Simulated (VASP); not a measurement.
# Ca: training a machine-learned force field on the fly

Ca, Im-3m (no. 229), 16 atoms in the cell. PBE, on-the-fly training of a machine-learned force field; PAW potentials Ca_pv (PBE set).

Ensemble: NpT.

## Input

INCAR.step1:
```
ALGO = Fast ; EDIFF = 1E-5
ENCUT = 260 ; GGA = PE
IBRION = 0 ; ISIF = 3
ISMEAR = -1 ; ISYM = 0
KPAR = 4 ; LANGEVIN_GAMMA = 10
LANGEVIN_GAMMA_L = 10 ; LASPH = True
LCHARG = False ; LREAL = Auto
LWAVE = False ; MDALGO = 3
ML_LMLFF = True ; ML_MODE = train
NCORE = 2 ; NELM = 60
NSW = 2500 ; PMASS = 100
POTIM = 2.0 ; PREC = Normal
RANDOM_SEED = 348918 0 0 ; SIGMA = 0.086
TEBEG = 300 ; TEEND = 1303
```

INCAR.step2, as INCAR.step1 but for:
```
- NSW = 2500
- TEBEG = 300
- TEEND = 1303
+ NSW = 1250
+ TEBEG = 2118
+ TEEND = 2118
```

INCAR.step3, as INCAR.step2 but for:
```
- NSW = 1250
- TEEND = 2118
+ NSW = 2500
+ TEEND = 1059
```

INCAR.step4:
```
ALGO = Fast ; EDIFF = 1E-5
ENCUT = 260 ; GGA = PE
ISMEAR = -1 ; ISYM = 0
KPAR = 4 ; LASPH = True
LCHARG = False ; LREAL = Auto
LWAVE = False ; ML_LMLFF = True
ML_MODE = refit ; NCORE = 2
NELM = 60 ; PREC = Normal
SIGMA = 0.086
```

KPOINTS:
```
k-points
0
Monkhorst-Pack
  2 2 2
```

ICONST:
```
LA 1 2 0
LA 1 3 0
LA 2 3 0
LR 1 0
LR 2 0
LR 3 0
S 1 0 0 0 0 0 0
S 0 1 0 0 0 0 0
S 0 0 1 0 0 0 0
S 0 0 0 1 -1 0 0
S 0 0 0 1 0 -1 0
```

POSCAR.step1:
```
Ca
1.0
    8.9600000000      0.0000000000      0.0000000000
    0.0000000000      8.9600000000      0.0000000000
    0.0000000000      0.0000000000      8.9600000000
Ca
16
Direct
    0.0000000000      0.0000000000      0.0000000000
    0.0000000000      0.0000000000      0.5000000000
    0.0000000000      0.5000000000      0.0000000000
    0.0000000000      0.5000000000      0.5000000000
    0.5000000000      0.0000000000      0.0000000000
    0.5000000000      0.0000000000      0.5000000000
    0.5000000000      0.5000000000      0.0000000000
    0.5000000000      0.5000000000      0.5000000000
    0.2500000000      0.2500000000      0.2500000000
    0.2500000000      0.2500000000      0.7500000000
    0.2500000000      0.7500000000      0.2500000000
    0.2500000000      0.7500000000      0.7500000000
    0.7500000000      0.2500000000      0.2500000000
    0.7500000000      0.2500000000      0.7500000000
    0.7500000000      0.7500000000      0.2500000000
    0.7500000000      0.7500000000      0.7500000000
```

Commands (each step's output is kept before the next begins):
```
cat potpaw_PBE.64/Ca_pv/POTCAR > POTCAR
cp INCAR.step1 INCAR
cp POSCAR.step1 POSCAR
mpirun -np 8 vasp_std > vasp.out
cp ML_ABN ../ML_AB1
cp ML_ABN ML_AB
cp INCAR.step2 INCAR
mpirun -np 8 vasp_std > vasp.out
cp ML_ABN ../ML_AB1
cp CONTCAR POSCAR
cp ML_ABN ML_AB
cp INCAR.step3 INCAR
mpirun -np 8 vasp_std > vasp.out
cp ML_ABN ../ML_AB1
cp ML_FFN ../ML_FFB
cp ML_ABN ML_AB
cp INCAR.step4 INCAR
mpirun -np 8 vasp_std > vasp.out
cp ML_FFN ../ML_FF
```

## Result

- Force error on the training data (eV/Å): 0.0261
- Energy error on the training data (eV/atom): 0.00673
- Steps with first-principles forces: 350
- Steps in all: 6250

Stages of the training:

| From (K) | To (K) | Steps | With first-principles forces | Force error (eV/Å) |
|---|---|---|---|---|
| 300 | 1303 | 2500 | 170 | 0.0149 |
| 2118 | 2118 | 1250 | 120 | 0.0236 |
| 2118 | 1059 | 2500 | 60 | 0.0266 |

ICONST holds the cell's shape from the second stage on; the first runs without it.

The force field was trained in 6250 steps, 350 of them with a first-principles calculation.

VASP 6.6.1 took 3831 s on 8 cores (Intel Xeon Platinum 8488C (Sapphire Rapids)), a shared host.
